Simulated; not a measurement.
Two free-standing sheets computed with an electronic-structure code: SnO2 (1T monolayer, relaxed with r2SCAN, a = 3.189 Å); Ti2CO2 (MXene monolayer, relaxed with r2SCAN, a = 3.019 Å). Levels count from the vacuum; they are Kohn-Sham or hybrid levels of free sheets, without interface dipoles, strain from stacking or quasiparticle shifts. Computed values alone, no measurements; non-magnetic cells, some hypothetical.

```json
{"level": "PBE", "SnO2 valence top (eV)": "-8.29", "SnO2 conduction bottom (eV)": "-5.42", "Ti2CO2 valence top (eV)": "-5.68", "Ti2CO2 conduction bottom (eV)": "-5.35"}
{"level": "r2SCAN", "SnO2 valence top (eV)": "-8.72", "SnO2 conduction bottom (eV)": "-5.28", "Ti2CO2 valence top (eV)": "-5.94", "Ti2CO2 conduction bottom (eV)": "-5.39"}
{"level": "HSE06", "SnO2 valence top (eV)": "-9.54", "SnO2 conduction bottom (eV)": "-5.08", "Ti2CO2 valence top (eV)": "-6.21", "Ti2CO2 conduction bottom (eV)": "-5.15"}
{"level": "PBE0", "SnO2 valence top (eV)": "-9.95", "SnO2 conduction bottom (eV)": "-4.74", "Ti2CO2 valence top (eV)": "-6.54", "Ti2CO2 conduction bottom (eV)": "-4.81"}
```

Question: Work out the band offsets of the pair with HSE06.

Answer: Valence offset: -6.21 − (-9.54) = 3.33 eV, with Ti2CO2 on top. Conduction offset: |-5.08 − (-5.15)| = 0.07 eV, with Ti2CO2 lower.

Question: Which type of alignment is that, and where do carriers collect?

Answer: Type I: both edges of Ti2CO2 lie inside the gap of SnO2, so electrons and holes collect in Ti2CO2. One offset is under 0.1 eV, so the type isn't safe. The levels disagree: PBE type II, r2SCAN type I, HSE06 type I, PBE0 type I.

Question: What is the lattice mismatch?

Answer: (3.019 − 3.189)/3.189 = -5.3 %, so a stack forms a moiré pattern or strains both layers.

Question: Do the edges of SnO2 straddle the water redox levels at pH 0, −4.44 and −5.67 eV?

Answer: The conduction bottom, -5.08 eV, lies 0.64 eV below H⁺/H₂, and the valence top, -9.54 eV, 3.87 eV below O₂/H₂O: no.

No spin-orbit coupling is included; it can move band edges with weight on the heavy atoms by tenths of an eV.

Where an edge lies off the special points, it is a point of the mesh or the k point where a search put PBE's edge or least direct gap, reused for the other functionals, whose own edges may lie a little apart; PBE's own value is read along its path and can be a few hundredths of an eV high.

The meshes of the hybrids are coarse, so their gaps aren't converged to the digits shown.

For some runs the program warns that the potential is rough where the density is thin, which bears on empty states near the vacuum.

Wall times, where recorded: PBE band structure (2 runs, 3 to 5 atoms), 4.5 to 5.7 s each on 2 to 4 threads; r2SCAN single point (2 runs, 3 to 5 atoms), 8.1 to 8.8 s each on 2 to 4 threads; PBE relaxation (5 atoms), 32 s on 4 threads; r2SCAN relaxation (5 atoms), 41 s on 4 threads; HSE06 single point (5 atoms), 1.7 min on 4 threads; PBE0 single point (5 atoms), 1.8 min on 4 threads. They ran on Intel Xeon Platinum 8259CL (Skylake/Cascade Lake), where recorded. Launch command of the longest: `dft run input.yaml --threads 4 --pin off --max-ram 5529MiB --backend cpu --events-out ev --progress --plain --runs-dir out`. Each time covers all that its run computed. Some hosts were shared with other jobs. The program was a development build.
